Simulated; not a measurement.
All numbers below come from DFT PBE, scalar-relativistic, plane waves, PAW. All cells share a 420 eV cutoff and Γ-centred k meshes spaced at most about 0.3 Å⁻¹ (about 0.25 or finer for metals, 2π included). Spin is collinear in cells that carry moments; the others ran without spin or lost their moments.

Temperature and zero-point effects are left out.

Task: Order these relaxed structures of Al₃VN₄ by energy, lowest first, with the energy over the lowest of them.
A.
(parallel moments up to 1.3 μB)
```
Al V N
1.0
     2.91197   -4.13751    0.00000
     2.91197    4.13751    0.00000
     0.00000    0.00000    2.87814
Al V N
3 1 4
Direct
  0.00000 0.50000 0.50000
  0.50000 0.00000 0.50000
  0.50000 0.50000 0.00000
  0.00000 0.00000 0.00000
  0.74524 0.25476 0.00000
  0.74148 0.74148 0.50000
  0.25852 0.25852 0.50000
  0.25476 0.74524 0.00000
```

B.
(no moments)
```
Al V N
1.0
     2.81617    0.00000    0.00000
    -1.40808    2.43887    0.00000
     0.00000    0.00000   10.34848
Al V N
3 1 4
Cartesian
  1.4081 0.8130 2.5949
  1.4081 0.8130 5.1742
  1.4081 0.8130 7.7536
  1.4081 0.8130 0.0000
  0.0000 1.6259 1.3122
  0.0000 1.6259 3.8826
  0.0000 1.6259 6.4658
  0.0000 1.6259 9.0363
```

Result: A (0 meV/atom), B (341 meV/atom). Forms: A Cmmm; B P-6m2. Counting N atoms around Al and V (those within 1.25 times the shortest such distance or 1.15 times the sum of covalent radii): A has Al 6, V 6; B has Al 6, V 6. Both come from invented guesses. Shaken at random and relaxed again, A came back. The lowest form computed isn't among them: it has Al and V ordered on rock salt sites, space group P4/mmm (No. 123), 8.6 Å³/atom and lies 22 meV/atom below the best shown.

The magnetic state reached may not be the lowest. Cells without such a test can be saddle points. Some candidate types were left out of the draw beforehand, so a known form may be missing.
